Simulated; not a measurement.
# Quadrupolar parameters in Bi₄Se₃ under strain

The cell is an entry of the Crystallography Open Database (COD), relaxed with PBE at fixed cell and then changed (z compressed by 3 %, ions relaxed).

```cif
data_structure
_symmetry_space_group_name_H-M 'P 1'
_symmetry_Int_Tables_number 1
_cell_length_a 13.1662
_cell_length_b 13.1662
_cell_length_c 13.1662
_cell_angle_alpha 18.664
_cell_angle_beta 18.664
_cell_angle_gamma 18.664
_cell_volume 204.22
loop_
_atom_site_label
_atom_site_type_symbol
_atom_site_fract_x
_atom_site_fract_y
_atom_site_fract_z
_atom_site_occupancy
Bi1 Bi 0.14407 0.14407 0.14407 1
Bi2 Bi 0.85593 0.85593 0.85593 1
Bi3 Bi 0.28675 0.28675 0.28675 1
Bi4 Bi 0.71325 0.71325 0.71325 1
Se5 Se 0.41895 0.41895 0.41895 1
Se6 Se 0.58105 0.58105 0.58105 1
Se7 Se 0.00000 0.00000 0.00000 1
```

Sites (sets of like atoms) are named by element and the number of their first atom in this list.

Method: Kohn–Sham DFT, PBE, plane waves and PAW, scalar-relativistic, 420 eV cutoff, Γ-centred 13×13×13 k-points, Fermi–Dirac smearing 0.05 eV.

V_zz is the principal component of the electric field gradient with the largest magnitude, η = (V_xx − V_yy)/V_zz and C_Q = eQV_zz/h.

209Bi: I = 9/2, Q = -516.0 mb. Nuclear quadrupole moments: year-2017 set (Pyykkö).

```csv
site,atoms (order as listed),first shell,V_zz (10²¹ V/m²),η,C_Q (MHz)
Bi1,"1, 2","3 Bi at 3.03 Å, 3 Se at 3.35 Å",7.87,0.00,-98.2
Bi3,"3, 4",6 Se at 2.89–3.06 Å,-5.27,0.00,65.7
Se5,"5, 6",6 Bi at 2.89–3.35 Å,-2.35,0.00,–
Se7,7,6 Bi at 3.06 Å,1.86,0.00,–
```

An axis of threefold or higher order runs through Bi1, Bi3, Se5 and Se7, so V_zz lies along it and η is zero.

Se has no stable isotope with a ground-state quadrupole moment in the table, so no C_Q is given.

The run finds no gap above 0.1 eV (a metal, or nearly one), so the gradients can move by 10 % or more with the k-mesh. Spin–orbit coupling is left out, which by the program's warning shifts gradients at and beside heavy atoms such as Bi by some per cent, and by up to a factor of two.

Timing: the run behind this (7 atoms in its input) took 4 min (wall time) on one thread of Intel Xeon 6975P-C (Granite Rapids), with a peak memory of 2.5 GiB. Launch command: `dft run input.yaml --threads 1 --pin off --max-ram 3072MiB --backend cpu --events-out ev --progress --plain --runs-dir out`. The host was shared, and the program was a development build.
